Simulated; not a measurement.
# Calculated electric field gradients for Ti₂O₃ at a changed volume

The cell is a structure deposited in the COD, relaxed with PBE at fixed cell and then changed (volume scaled by 0.96, ions relaxed).

Space group R-3c:H (No. 167); a = 5.0794, c = 13.4576 Å, γ = 120.00°.

| site | Wyckoff | site symmetry | x | y | z |
| --- | --- | --- | --- | --- | --- |
| Ti | 12c | 3. | 0.0000 | 0.0000 | 0.3463 |
| O | 18e | .2 | 0.6474 | 0.6667 | 0.9167 |

One atom of each set is listed; the run and its k-mesh use a cell of 10 atoms with edges of 5.36, 5.36, 5.36 Å.

All values are calculated (DFT, PBE, plane waves and PAW, scalar-relativistic, collinear spin, 420 eV cutoff, Γ-centred 9×9×9 k-points, Fermi–Dirac smearing 0.05 eV), not measured. Start moments as typed (μB): 1 on each Ti, none on the rest.

C_Q = eQV_zz/h, which is 24.18 MHz for Q = 1 b and V_zz = 10²¹ V/m²; η = (V_xx − V_yy)/V_zz. ν_Q = 3|C_Q|/[2I(2I − 1)].

⁴⁹Ti: I = 7/2, Q = 247.0 mb; ¹⁷O: I = 5/2, Q = -25.58 mb. Nuclear quadrupole moments: year-2017 set (Pyykkö).

```
site  atoms          first shell  C_Q (MHz)     η  ν_Q (MHz)
  Ti      4   6 O at 1.98–2.06 Å      -10.1  0.00      0.719
   O      6  4 Ti at 1.98–2.06 Å       1.60  0.10      0.241
```

An axis of threefold or higher order runs through Ti, so V_zz lies along it and η is zero.

The run finds no gap above 0.1 eV (a metal, or nearly one), so the gradients can move by 10 % or more with the k-mesh. Semilocal functionals can leave a metal where correlation in the d or f shell opens a gap in the real compound, and that would change the values at and beside Ti. At this changed cell the PBE pressure is 11 GPa. The start moments die out, and the run ends without spin.

The run behind this (10 atoms in its input) took 42 s on 4 threads of Intel Xeon Platinum 8259CL (Skylake/Cascade Lake), with a peak memory of 1.1 GiB. Launch command: `dft run input.yaml --threads 4 --pin off --max-ram 8192MiB --backend cpu --events-out ev --progress --plain --runs-dir out`. The host was shared, and the program was a development build.
